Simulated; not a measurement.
All numbers below come from DFT PBE, scalar-relativistic, plane waves, PAW. Settings: cutoff 420 eV, Γ-centred meshes spaced at most about 0.3 Å⁻¹, and about 0.25 Å⁻¹ or finer for metals (2π included), Gaussian smearing. No spin polarisation in the final relaxations.

All energies are static (0 K, no zero-point motion). All come from trial cells, and lower structures may exist.

Question: Which of these relaxed structures of ZnS is the lowest in energy?
A.

Space group P6_422 (No. 181). a = 3.803 Å, b = 3.803 Å, c = 8.733 Å, α = 90.00°, β = 90.00°, γ = 120.00°
```csv
atom,site,symmetry,x,y,z
Zn,3c,222,0.0000,0.5000,0.3333
S,3d,222,0.5000,0.5000,0.1667
```

B.

Space group Cmmm (No. 65). a = 3.404 Å, b = 8.968 Å, c = 3.387 Å, α = 90.00°, β = 90.00°, γ = 90.00°
| atom | site | symmetry | x | y | z |
| --- | --- | --- | --- | --- | --- |
| Zn | 2c | mmm | 0.5000 | 0.0000 | 0.5000 |
| S | 2a | mmm | 0.0000 | 0.0000 | 0.0000 |

C.

Space group P-6m2 (No. 187). a = 3.550 Å, b = 3.550 Å, c = 3.182 Å, α = 90.00°, β = 90.00°, γ = 120.00°
```tsv
atom	site	symmetry	x	y	z
Zn	1e	-6m2	0.6667	0.3333	0.0000
S	1b	-6m2	0.0000	0.0000	0.5000
```

D.

Space group P4/mmm (No. 123). a = 3.309 Å, b = 3.309 Å, c = 2.985 Å, α = 90.00°, β = 90.00°, γ = 90.00°
```csv
atom,site,symmetry,x,y,z
Zn,1d,4/mmm,0.5000,0.5000,0.5000
S,1a,4/mmm,0.0000,0.0000,0.0000
```

Answer: A. It has space group P6_422 (No. 181); the next, B, with space group Cmmm (No. 65), lies 0.37 eV/atom higher. Counting S atoms around Zn (those within 1.25 times the shortest such distance or 1.15 times the sum of covalent radii), the lowest and the next both have Zn 4.

The k mesh leaves some 4 meV/atom of noise in the energy of each metallic cell. No dispersion correction is applied, so the spacing and binding between layers, chains or molecules are poorly described (Cmmm), and this can change margins and order among such cells. With atoms moved at random, P6_422 came back. Other cells relaxed within their symmetry can be saddle points. The part of the Crystallography Open Database at hand lists ZnS in space groups No. 156, 160, 186, 216; no cell shown has one of them. Some candidate types were left out of the draw beforehand, so a known form may be missing.

Timing: 4 of the runs behind this (PBE cell relaxation; inputs of 2 to 6 atoms) needed 62 s to 3.7 min of wall time each, on one thread of Arm Neoverse V1 or Arm Neoverse V2. Launch command: `dft run input.yaml --threads 1 --pin off --max-ram 2560MiB --backend cpu --events-out ev --progress --plain --runs-dir out`. The hosts were shared with other jobs. The program was a development build.
